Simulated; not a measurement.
# InPd (Fm-3m): settings compared, part 2 of 2

Earlier steps stand in the parts before.

**5. Single point, PBEsol0**

The input, input:

```
crystal:
  lattice:
    - [0.0, 2.74607, 2.74607]
    - [2.74607, 0.0, 2.74607]
    - [2.74607, 2.74607, 0.0]
  atoms:
    - { symbol: In, position: [0.0, 0.0, 0.0] }
    - { symbol: Pd, position: [0.5, 0.5, 0.5] }
hamiltonian:
  xc: { exchange: pbesol, correlation: pbesol, exx: { coeff: 0.25 } }
  pseudopotentials: { kind: paw }
kpoints:
  mp_grid: { grid: [4, 4, 4] }
scf:
  occupations: { method: fermi_dirac, width: 0.05 }
output:
  forces: true
  stress: true
  eigenvalues: true
  write_density: true
  write_potential: true
  elf: true
  volumetric_format: npy
```

Potentials or basis: built-in PAW.

What it wrote:

```text
Warning: output.stress: scf.convergence.dr2_threshold = 1e-7 eV (the SCF's general default) is looser than the 2e-10 eV advised for a printed stress (1e-10 eV for each atom of the cell: 2). What an SCF threshold leaves in a stress goes as its square root, and in the free energy as the threshold itself, and one threshold admits the most on a small cell: of the crystals measured, under no hybrid functional and no lock of the moments, on runs that ended without the residual-converged pass, on stresses that held no estimate of that error, the worst erred by over 100 MPa in a component at 1e-7 eV an atom and by under 5 at 1e-10. Set scf.convergence.dr2_threshold to 2e-10 eV or tighter. The threshold is an SCF's pass mark: one that does not reach it within its budget of iterations ends unconverged, or closes short of it on a stop that the run arms, and scf.convergence.dr2_threshold's page says what that costs each kind of run
Warning: output.stress: scf.exx.energy_threshold = 1e-6 eV is looser than the 2e-8 eV advised for a stress under a hybrid functional (1e-8 eV for each atom of the cell: 2). Every SCF of the exchange loop can meet its threshold on dr2 while the loop round them stops early: no threshold on dr2 bounds what that leaves in the stress. Set scf.exx.energy_threshold to 2e-8 eV or tighter. The threshold is the loop's pass mark: a loop that does not reach it within its budget of cycles ends unconverged, and scf.exx.energy_threshold's page has the law
GPUs: using 1 of 1 available (devices: 1).
Engine: dft, x86_64-unknown-linux-gnu
Pseudopotentials: kind: paw
Pseudopotential: In, paw, valence charge 13, recommended cutoff 420 eV (normal), In.paw
Pseudopotential: Pd, paw, valence charge 18, recommended cutoff 420 eV (normal), Pd.paw
Functional definition: unnamed
  parameter a_1 = 0.25
  exchange = (1 - a_1)*pbe_x(mu = 0.12345679012345678) + a_1*exact_x
  correlation = pbe_c(beta = 0.046)
device memory: the entry about to start is reckoned to put 0.6 GiB on a device that reports 62.9 GiB free (of which the cap on the GPU budget leaves the run 18.0 GiB)
GPU FFT provider: cuFFT
GPU libraries: cuBLAS 13.8.2, cuFFT 12.4.0, cuSOLVER 12.3.4
Crystal: 2 atoms, lattice volume = 41.416 Å³
Basis set: ecut = 420 eV, 869 PW (Γ), exchange–correlation on 54×54×54 points (8 copies of the dense FFT grid, shifted against one another)
Bands: 20, of which v1, the nominal top of the filled ones, is band 16 counted from 1 (15 counted from 0)
Symmetry: 48 space group operations
Space group: Fm-3m (ITA 225), of the structure as read, at distance tolerance 3.5e-5 Å
k-points: 8 of 64
Non-local potential: In, projectors of the file, l = 0: 2, l = 1: 2, l = 2: 2, l = 3: 2
Non-local potential: Pd, projectors of the file, l = 0: 2, l = 1: 2, l = 2: 2, l = 3: 1
PAW form: soft (Blöchl's): semilocal exchange-correlation on the pseudo side does not see the compensation charge
PAW frozen core: In, regenerated for the run's functional, and the local potential with it (the file was generated under x = pbe(κ = 0.804, μ = 0.2195149727645171), c = pbe(β = 0.06672455060314922))
PAW frozen core: Pd, regenerated for the run's functional, and the local potential with it (the file was generated under x = pbe(κ = 0.804, μ = 0.2195149727645171), c = pbe(β = 0.06672455060314922))
PAW one-centre angular grid: In, 590 points (default); XC on 64 Gauss nodes
PAW one-centre angular grid: Pd, 590 points (default); XC on 64 Gauss nodes
Initial density: superposition of atomic densities (neutral atoms: chi_scale 0, normalization atom), corrected by the library's trained network
Initial wavefunctions: pseudopotential atomic-orbital guess
GPU buffer pool allocated for 19683 grid points (all kernels)
GPU transforms: local potential and band sums: pruned to the plane-wave sphere, on 25×25×25
Functional: x = pbesol(κ = 0.804, μ = 0.12345679012345678), c = pbesol(β = 0.046), warm-up for x = 0.75 pbesol(κ = 0.804, μ = 0.12345679012345678) + 0.25 exact, c = pbesol(β = 0.046)
SCF iter   1: F=—  HF=-12432.473566 eV  |F-HF|=—  |Δ(HF+E_count)|=         —  Δρ=1.60e-2  dr2=1.21e-1  ethr=1.77e-3  ⟨swp⟩=8.5  Hψ=690  notcnv=0
preconditioner: auto → none  [insulator: Δε(μ)=0.287 eV  Ē_g=13.561 eV  σ=0.050 eV  W_gap=0.81  n_scr=14 (ndim 8)  ℏωp=27.7 eV  f_vac=0.000  D(μ)=1.11/eV (n_scr^D=8)]
iter 2 solved again at ethr=2.03e-5 eV; its pass at ethr=3.89e-4 eV (dr2=6.28e-3 eV) is discarded
SCF iter   2: F=—  HF=-12432.450367 eV  |F-HF|=—  |Δ(HF+E_count)|=   2.32e-2  Δρ=3.71e-3  dr2=6.09e-3  ethr=2.03e-5  ⟨swp⟩=2.8  Hψ=675  notcnv=0
SCF iter   3: F=—  HF=-12432.448911 eV  |F-HF|=—  |Δ(HF+E_count)|=   1.46e-3  Δρ=1.11e-3  dr2=5.88e-4  ethr=1.97e-5  ⟨swp⟩=2.1  Hψ=288  notcnv=0
[... 30 lines left out ...]
hybrid outer 1: dexx = +1.350e-2 eV, tail = 4.49e-5 eV
GPU FFT provider: cuFFT
GPU libraries: cuBLAS 13.8.2, cuFFT 12.4.0, cuSOLVER 12.3.4
GPU buffer pool allocated for 19683 grid points (all kernels)
GPU transforms: local potential and band sums: pruned to the plane-wave sphere, on 25×25×25
Exchange kernel: α = 0.2500, full range, Wigner–Seitz truncation, v(0) = 6639.6011 eV·Å³, q-mesh 4×4×4, nearest image of the exchange supercell L = 15.53 Å, pair-density grid 15×15×15, without the augmentation charges, whose exchange is taken in its separable form by FFT convolution over the k-point mesh (sized by the pseudopotential files, 24×24×24 at the most), smooth part of the exact exchange by density-matrix convolution in up to 1014.7 MiB of GPU memory as planned if the GPU has room (build and FFT work areas not counted)
Frozen-core exchange: fock
SCF iter   1: F=—  HF=-12476.881353 eV  |F-HF|=—  |Δ(HF+E_count)|=         —  Δρ=1.48e-4  dr2=7.80e-6  ethr=7.25e-7  ⟨swp⟩=3.0  Hψ=367  notcnv=0
preconditioner: auto → none  [insulator: Δε(μ)=1.036 eV  Ē_g=16.377 eV  σ=0.050 eV  W_gap=0.83  n_scr=14 (ndim 8)  ℏωp=27.7 eV  f_vac=0.000  D(μ)=1.04/eV (n_scr^D=8)]
SCF iter   2: F=—  HF=-12476.881352 eV  |F-HF|=—  |Δ(HF+E_count)|=   1.23e-6  Δρ=3.53e-5  dr2=2.82e-6  ethr=1.61e-8  ⟨swp⟩=3.5  Hψ=346  notcnv=0
SCF iter   3: F=—  HF=-12476.881352 eV  |F-HF|=—  |Δ(HF+E_count)|=   2.37e-8  Δρ=3.29e-6  dr2=2.70e-6  ethr=4.17e-10  ⟨swp⟩=3.2  Hψ=381  notcnv=0
SCF iter   4: F=—  HF=-12476.881407 eV  |F-HF|=—  |Δ(HF+E_count)|=   5.51e-5  Δρ=3.10e-5  dr2=2.85e-7  ethr=1.05e-11  ⟨swp⟩=5.0  Hψ=690  notcnv=0
SCF iter   5: F=—  HF=-12476.881407 eV  |F-HF|=—  |Δ(HF+E_count)|=   9.64e-8  Δρ=2.90e-6  dr2=1.47e-8  ethr=1.05e-11  ⟨swp⟩=4.0  Hψ=521  notcnv=0
SCF iter   6: F=-12476.881407 eV  HF=-12476.881407 eV  |F-HF|=0.00e0  |Δ(HF+E_count)|=  6.66e-10  Δρ=1.34e-7  dr2=1.23e-8  ethr=7.85e-12  ⟨swp⟩=3.0  Hψ=317  notcnv=0
SCF 3 converged in 6 iterations: F = -12476.881407 eV  dr2 = 1.23e-8
  Residual-converged pass: ⟨swp⟩=2.8  Hψ=271  notcnv=0  max |occ|·‖R‖ = 2.4e-6 eV (tolerance 2.4e-6 eV)  dr2=1.23e-8  dr2_onsite=1.35e-12  max |Δocc| = 6.9e-14
hybrid outer 2: dexx = +1.094e-6 eV, tail = 7.22e-8 eV, Δε = 2.83e-3 eV (about 1.22e-4 eV left of the loop's levels)
hybrid SCF converged: 2 outer / 15 inner (+8 warm-up), last move |dexx| = 1.09e-6 eV, tail = 7.22e-8 eV
Stability not checked: this state was not tested for a lower state beside it, because the functional holds exact exchange (a hybrid, or Hartree-Fock), whose exchange loop this test does not read (fock_operator; see scf.lower_state_search)
Free energy (F): -12476.881408 eV
Frozen-core exchange: fock
Harris-Foulkes:  -12476.881408 eV  (|F-HF|=0.00e0)
Internal energy: -12476.872956 eV  (E = F + TS)
E sigma→0 (E₀):  -12476.877182 eV
Entropy (-TS):   -0.008452 eV (-4.226 meV/atom)
Fermi energy:    12.584472 eV
--- Per-component energies (eV) ---
  E_band       = -323.813493
  E_kinetic    = 759.905476
  E_local      = -3353.479827  (includes V_loc(G=0)·N_el)
  E_nonlocal   = 588.529673
  E_hartree    = 1356.170945
  E_xc         = -293.661729
  E_vxc        = -239.751141  (∫ρ·V_xc dr)
  E_exx        = -116.035055  (= α·E_x^exact, valence–valence)
  E_paw        = -7786.930072  (= ΣΔE_a)
  E_vpaw       = -559.291206  (= ΣTr[D̂ρ^β])
  E_aug_tail   = 0.000243  (compensation charges beyond the density's cutoff)
  E_ewald      = -3631.717195
  E_core_change = 0.344584  (= ΣΔE_core)
  E_smearing   = -0.008452  (= −TS)
  E_closure    = 0.000000  (closes the sum)
  Σ components = -12476.881408   (vs F -12476.881408, Δ=-1.82e-12)
--- Forces (eV/Å), atoms counted from 1 ---
  atom   1  In     0.00000000    -0.00000000    -0.00000000
  atom   2  Pd     0.00000000    -0.00000000    -0.00000000
  max |Σ_I F_I| component: 1.08e-28 eV/Å
--- Stress (GPa, compression-positive) ---
       -7.700984       0.000000       0.000000
       -0.000000      -7.700984       0.000000
        0.000000       0.000000      -7.700984
  P = ⅓ Tr σ = -7.7010 GPa (-77.010 kbar)
--- Band table (eV; the first three rows and the last of 8) ---
  k-point 0: bands = ["-76.4264", "-40.8577", "-40.8577", "-40.8577", "-3.8782", "-3.8782", "-3.7896", "-3.7896", "-3.7896", "2.8626", "8.7857", "8.7857", "8.7857", "9.3377", "9.3377", "19.5899", "19.5899", "19.5899", "22.8539", "25.7665"]
  k-point 1: bands = ["-76.4265", "-40.8617", "-40.8591", "-40.8591", "-3.8382", "-3.8382", "-3.7777", "-3.7402", "-3.7402", "4.0270", "8.4583", "8.6406", "8.6406", "9.1211", "9.1211", "15.1287", "20.3232", "20.3232", "22.2914", "24.2542"]
  k-point 2: bands = ["-76.4262", "-40.8641", "-40.8594", "-40.8594", "-3.8075", "-3.8075", "-3.7664", "-3.6797", "-3.6797", "6.9533", "6.9932", "8.2018", "8.2018", "9.2635", "9.2635", "10.8999", "21.4871", "21.6230", "21.6230", "22.0118"]
  k-point 7: bands = ["-76.4265", "-40.8637", "-40.8637", "-40.8619", "-3.8767", "-3.7849", "-3.7489", "-3.7489", "-3.6444", "6.2281", "8.4109", "8.4109", "8.5640", "9.4348", "12.5040", "12.5040", "13.6274", "13.7792", "24.7502", "24.8052"]
```

v_z.tsv:

```text
# z_ang	v_es[eV]	v_tot[eV]
# format = dft-planar-average/11
# xc	{"exchange":"pbesol","correlation":"pbesol","exx":{"coeff":0.25,"omega":null}}
# density_cutoff_ev	1680
# datasets	In=:simpson_from_first_knot:soft:fock:shift=-803670	Pd=:simpson_from_first_knot:soft:fock:shift=-946360
# lattice	0.000000000	2.746070000	2.746070000
# lattice	2.746070000	0.000000000	2.746070000
# lattice	2.746070000	2.746070000	0.000000000
# sites	2
# site	49	0.000000000	0.000000000	0.000000000
# site	46	2.746070000	2.746070000	2.746070000
0.000000	5.664531e0	-3.660764e0
0.143834	5.780376e0	-3.505864e0
0.287669	6.131836e0	-3.038252e0
0.431503	6.717880e0	-2.268615e0
0.575338	7.494833e0	-1.274373e0
0.719172	8.332678e0	-2.383352e-1
[... 19 lines left out ...]
3.595861	6.131836e0	-3.038252e0
3.739695	5.780376e0	-3.505864e0
```

Wall time 9.6 s (1 × NVIDIA H100 80GB HBM3 with 2 threads of AMD EPYC 7R13 (Zen 3), shared host); peak memory 1.6 GiB.

Results:

```
Free energy            : -12476.8814 eV
Pressure               : -7.7 GPa
Band gap on the k mesh : none (metal or under the smearing width)
```

Caveat: the k mesh is coarse (spacing up to 0.50 Å⁻¹), so the values aren't converged, least of all with exact exchange; the PAW data sets come from PBE, with cores solved anew for the run's functional, which leaves a small shift of forces and pressure; the thresholds are loose for stress.

**6. The runs side by side**

```csv
task,level,spin,cell,gap on the mesh (eV),pressure (GPa)
single point,PBE0,off,as given,none,-4.1
relaxation of cell and atoms,PBE0,off,relaxed,none,0.0
single point,PBE0,"SOC, no magnetisation",as given,none,-4.2
single point,PBEsol0,off,as given,none,-7.7
```

Alike in all rows: potentials or basis built-in PAW; k mesh 4 × 4 × 4; cutoff (eV) 420; smearing fermi-dirac 0.05 eV; the mesh is coarse, so values aren't converged.

Caveats: all runs use coarse meshes; the PAW data sets come from PBE, with cores solved anew for the run's functional, which leaves a small shift of forces and pressure; the thresholds are loose for stress (some runs); the plane-wave basis is chosen anew once the cell has moved, so the energies of steps on either side of that aren't comparable (some runs).

Absolute energies hang on the potentials; compare differences alone.
